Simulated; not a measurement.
# Relaxing tungsten (hcp)

Theory: DFT, PBE, plane waves (420 eV) with PAW, scalar-relativistic.

k-point mesh 13×13×7, Fermi-Dirac smearing 0.1 eV, no spin polarisation. Cell and atoms relax.

Starting structure:

```
CELL_PARAMETERS angstrom
2.81941 0.00000 0.00000
-1.40970 2.44168 0.00000
0.00000 0.00000 4.60409
ATOMIC_POSITIONS crystal
W 0.33333 0.66667 0.25000
W 0.66667 0.33333 0.75000
```

Question: The pressure at the start is 10.8 GPa. By how much does the volume change?

Answer: From 15.85 to 16.53 Å³ per atom, 4.3 %. The final cell has a = 2.777 Å, c = 4.948 Å (c/a = 1.782).

Question: How much energy does the relaxation gain?

Answer: 78.2 meV per atom.

Run time: the PBE relaxation behind this (2 atoms in its input) needed 27 s on one thread of Intel Xeon Platinum 8259CL (Skylake/Cascade Lake). The host was shared, so the time is rough. The program was a development build.
